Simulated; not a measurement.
**RaS (P6_3/mmc, relaxed from a wurtzite start): equation of state and elastic constants**

The task here is to estimate one member of a computed series from the others.

Computed with an electronic-structure code (DFT PBEsol, scalar-relativistic, plane waves, PAW, unless a step's input says otherwise).

1 further run of the same task is left out (it didn't finish).

## The system as given

Symmetry: P6_3/mmc, No. 194, hexagonal system. The conventional cell has a = 5.469 Å, b = 5.469 Å, c = 6.480 Å, α = 90.00°, β = 90.00°, γ = 120.00°. Ra (site symmetry -6m2) is surrounded by 5 S at 3.16 to 3.24 Å. Around S (site symmetry -6m2) lie 5 Ra at 3.16 to 3.24 Å.

Structure file:

```cif
data_structure
_symmetry_space_group_name_H-M 'P 1'
_symmetry_Int_Tables_number 1
_cell_length_a 5.4693
_cell_length_b 5.4693
_cell_length_c 6.4803
_cell_angle_alpha 90.000
_cell_angle_beta 90.000
_cell_angle_gamma 120.000
_cell_volume 167.87
loop_
_atom_site_label
_atom_site_type_symbol
_atom_site_fract_x
_atom_site_fract_y
_atom_site_fract_z
_atom_site_occupancy
Ra1 Ra 0.66667 0.33333 0.06260 1
Ra2 Ra 0.33333 0.66667 0.56260 1
S1 S 0.66667 0.33333 0.56260 1
S2 S 0.33333 0.66667 0.06260 1
```

This cell comes from an earlier session at PBEsol: 41.968 Å³/atom at 0.00 GPa, on a 6×6×4 mesh.

Volume factors to run: 0.980, 1.020, 0.960, 1.040.

Set-up of the first run:

Input file input.yaml:

```yaml
crystal:
  lattice:
    - [5.4325465026, 0.0, 0.0]
    - [-2.7162732513, 4.7047232784, 0.0]
    - [0.0, 0.0, 6.4368115271]
  atoms:
    - { symbol: Ra, position: [0.6666666667, 0.3333333333, 0.0626] }
    - { symbol: Ra, position: [0.3333333333, 0.6666666667, 0.5626] }
    - { symbol: S, position: [0.6666666667, 0.3333333333, 0.5626] }
    - { symbol: S, position: [0.3333333333, 0.6666666667, 0.0626] }
basis:
  ecutwfc: 600
  ecutrho_ratio: 5
kpoints:
  mp_grid: { grid: [6, 6, 4] }
hamiltonian:
  xc: pbesol
scf:
  occupations: { method: gaussian, width: 0.05 }
output:
  forces: true
  stress: true
  eigenvalues: true
relax:
  f_tol: 0.01
  max_steps: 40
  cell: { stress_tol: 0.1, fix: [volume] }
```

Launch:

```sh
$ dft run input.yaml --threads 4 --pin off --max-ram 4096MiB --backend cpu --events-out ev --progress --plain --runs-dir out
```

Steps of the session up to this table: Scaling the volume by 0.980; At 1.020 of the relaxed volume; Volume × 0.960; At 1.040 of the relaxed volume.

One of the session's tables, all rows but one given; the rest of the session is left out.

It belongs to the step «The fit». 

```
volume (Å³/atom)  energy (meV/atom)  pressure (GPa)  gap (eV)
          40.290               7.32            1.45      2.30
          41.129                  ?               ?         ?
          41.968               0.00            0.00      2.30
          42.808               1.67           -0.63      2.29
          43.647               6.40           -1.18      2.25
```

Q: Estimate the row for volume (Å³/atom) = 41.129 from the others.

Worked estimate for «energy (meV/atom)». A straight line through the neighbours (40.290, 7.32) and (41.968, 0.00) gives 7.32 + (0.00 − 7.32) × (41.129 − 40.290) / (41.968 − 40.290) = 3.66; a parabola fitted to 3 rows on both sides gives 1.88.

**Answer.** energy (meV/atom): 1.75; pressure (GPa): 0.69; gap (eV): 2.30. In «energy (meV/atom)» the line misses by +1.91 and the parabola by +0.13.

Wall times with 4 atoms in the input, where recorded: PBEsol fixed-volume relaxation (4 runs), 2.6 to 4 s each; PBEsol single point, 6.3 s; PBEsol elastic-constant run, 27 s. They ran on 4 threads of AMD EPYC 9R45 (Zen 5). The times give a sense of scale, and aren't a controlled comparison. The hosts were shared, and the program was a development build.
